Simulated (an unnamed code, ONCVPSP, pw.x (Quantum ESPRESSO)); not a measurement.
## arsenic (As): does the ONCV potential hold in the solid?

ONCVPSP 4.0.1.1 (patched build) input, shortened (lines: element, Z, core and valence counts, functional; n l f; lmax; l rc ep ncon nbas qcut; lloc lpopt rc5 dvloc0; l nproj debl; icmod fcfact rcfact), LDA (Perdew-Wang 92), scalar-relativistic:

```
  As 33.00    6    2  -001012      upf
    1    0    2.00
    2    0    2.00
    2    1    6.00
    3    0    2.00
    3    1    6.00
    3    2   10.00
    4    0    2.00
    4    1    3.00
    2
    0    1.75    0.00    3    6    3.30
    1    2.10    0.00    3    8    4.70
    2    2.05    0.31    4    7    5.00
    4    5    1.65    0.00
    0    1    2.60
    1    2    2.50
    2    3    3.20
    0    0.00    0.00
```

Atomic tests: cutoffs needed: 25 Ha and 43 Ha (the cutoffs (Ha) at which the residual kinetic energy of the hardest occupied pseudo-wave falls to 1 and 0.1 mHa per electron) The cutoffs count occupied waves only; projector 3 of the d channel, the hardest unoccupied one, needs 72 Ha at the loose tolerance.; ghost test: ghosts flagged at negative energy: d at -2439.5 eV; GHOST(+) flags only above 600 eV; a true bound ghost makes a file unfit for plane-wave use; largest excitation error: +136 meV (all-electron minus pseudo) for 4s2 4p0, out of 4 test configurations.

Crystal test: sc As in pw.x 7.5, no spin, 12³ k-points, Fermi–Dirac smearing 0.01 Ry, cutoffs 100/400 Ry. The reference is all-electron LAPW (unnamed code) with the same functional, mesh and smearing; V0 and B0 come from Birch–Murnaghan fits to the pressures at five volumes. Errors are pseudo minus all-electron; Δ is the rms difference of the E(V) curves that follow from these fits, minima aligned, over ±6 % about the mean V0. Mesh and smearing are coarse, so the numbers serve the comparison and aren't converged zero-temperature values; the lattice is a test structure that the element need not adopt.

| V (Å³/atom) | P all-electron (GPa) | P pseudo (GPa) |
| --- | --- | --- |
| 18.317 | 4.42 | -41243.50 |
| 18.799 | 1.77 | -39085.23 |
| 19.281 | -0.54 | -37751.88 |
| 19.763 | -2.56 | -36749.34 |
| 20.245 | -4.34 | -36818.02 |

All-electron: a0 = 2.676 Å (V0 = 19.16 Å³/atom), B0 = 88.9 GPa.

Pseudopotential: converged, but broken (pressure over 100 GPa off). The pressure does not cross zero within the volumes sampled, so no fit is given. The pseudo pressure rises with volume over part of the range, a mechanical instability. Note: ghosts flagged at negative energy: d at -2439.5 eV; GHOST(+) flags only above 600 eV. A true bound ghost makes a file unfit for plane-wave use. A pressure error of this size marks a broken potential; the numbers have no physical meaning.

Problem. At the middle volume, how do free energy and pressure move when the wave cutoff is lowered (ecutrho kept at four times it)?

Solution.

| cutoff (Ry) | shift of F (meV/atom) | shift of P (GPa) |
| --- | --- | --- |
| 45 | +9253130.9 | -25892.22 |
| 60 | +5328018.7 | +5278.96 |
| 80 | +3974961.9 | -53979.96 |

The run at the middle volume (84 k-points, 7 iterations) took about 19 s on one core of a shared host (Neoverse-V1, 32 threads, 247 GiB, load 18).
